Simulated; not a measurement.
# Run, ThGa

input.yaml

```yaml
crystal:
  lattice:
    - [0.0, 3.049307, 3.049307]
    - [3.049307, 0.0, 3.049307]
    - [3.049307, 3.049307, 0.0]
  atoms:
    - { symbol: Ga, position: [0.0, 0.0, 0.0] }
    - { symbol: Th, position: [0.25, 0.25, 0.25] }
  symmetry: { tolerance: 0.0003 }
kpoints:
  mp_grid: { grid: [10, 10, 10], shift: [0, 0, 0] }
  band_path:
    path:
      - [0.0, 0.0, 0.0]
      - [-0.5, -0.5, 0.0]
      - [-0.375, -0.375, 0.25]
      - [-0.375, 0.0, 0.375]
      - [0.0, 0.0, 0.0]
      - [0.0, 0.0, 0.5]
      - [-0.5, -0.25, 0.25]
      - [-0.5, -0.5, 0.0]
    npoints: 20
magnetization:
  spin_polarized: false
scf:
  occupations: { method: fermi_dirac }
  lower_state_search: "off"
  max_iter: 200
hamiltonian:
  pseudopotentials: { kind: paw }
  xc: r2scan
basis:
  ecutwfc: 500
  fft_grid_basis: typed
output:
  forces: true
  stress: true
  eigenvalues: true
  bader: true
  populations: true
  elf: true
  write_potential: true
  volumetric_format: npy
  dos:
    e_range: [-12, 8]
    de: 0.05
    projected: { site_lists: { Ga: [Ga], Th: [Th] } }
  write_density: true
checkpoint:
  read: saved_state
```

Run as

```sh
dft run input.yaml --threads 1 --pin off --max-ram 2560MiB --backend cpu --events-out ev --progress --plain --runs-dir out
```

The saved state is an earlier solution for the same cell, perhaps on another mesh. 

Parts of the output:

```
SCF iter   1: F=-17033.0345 eV  Δρ=1.08e-3  dr2=5.15e-4  dr2_τ=3.35e-4
SCF iter   2: F=-17033.0346 eV  Δρ=6.21e-4  dr2=2.21e-4  dr2_τ=2.14e-5
SCF iter   3: F=-17033.0346 eV  Δρ=2.21e-4  dr2=3.22e-5  dr2_τ=3.06e-7
SCF iter   4: F=-17033.0346 eV  Δρ=1.16e-4  dr2=1.38e-5  dr2_τ=3.00e-7
SCF iter   5: F=-17033.0346 eV  Δρ=3.83e-5  dr2=1.44e-6  dr2_τ=1.87e-8
SCF iter   6: F=-17033.0346 eV  Δρ=5.72e-6  dr2=1.92e-8  dr2_τ=2.85e-9
Free energy (F): -17033.0346 eV
Harris-Foulkes:  -17033.0346 eV  (|F-HF|=3.88e-8)
Internal energy: -17032.9934 eV  (E = F + TS)
E sigma→0 (E₀):  -17033.0140 eV
Entropy (-TS):   -0.0412 eV (-20.581 meV/atom)
Fermi energy:    11.2811 eV
--- Per-component energies (eV) ---
  E_band       = -74.2091
  E_kinetic    = 346.3742
  E_local      = -2614.0391  (includes V_loc(G=0)·N_el)
  E_nonlocal   = 575.0338
  E_hartree    = 1156.5927
  E_xc         = -439.3105
  E_vxc        = -261.1470  (∫ρ·V_xc dr)
  E_paw        = -14067.5698  (= ΣΔE_a)
  E_vpaw       = -447.3107  (= ΣTr[D̂ρ^β])
  E_aug_tail   =  0.0000  (compensation charges beyond the density's cutoff)
  E_vtau       = 13.6940  (kinetic-family band-sum trace: ∫τ·v_τ [+ j·A + Jᵃ·Aᵃ] dr)
  E_ewald      = -1989.5693
  E_core_change = -0.5053  (= ΣΔE_core)
  E_smearing   = -0.0412  (= −TS)
--- Forces (eV/Å), atoms counted from 1 ---
  atom   1  Ga     0.0000     0.0000     0.0000
  atom   2  Th     0.0000     0.0000     0.0000
--- Stress (GPa, compression-positive) ---
       20.2632       0.0000       0.0000
        0.0000      20.2632       0.0000
        0.0000       0.0000      20.2632
  P = ⅓ Tr σ = 20.2632 GPa (202.632 kbar)
--- Löwdin populations: 2 sites ---
  site symbol       q [e]
     0     Ga     13.3450
     1     Th     11.6173
  spilling = 0.0015 (of n_electrons = 25.0000)
--- Bader charges: 2 sites ---
  site symbol  charge [e]  shift [e]
     0     Ga     -1.2683     0.0009
     1     Th      1.2683     0.0009
```

Total energies depend on the potentials used, so only differences within one code and one set of settings carry meaning.

Origin: a known structure type with other elements, at an estimated volume, so it need not be a known compound. Caveats: atoms or cell far from equilibrium.

It took 25 s on 1 thread of Intel(R) Xeon(R) 6975P-C (Granite Rapids) (shared host), peak memory 0.57 GiB, starting from a saved density.
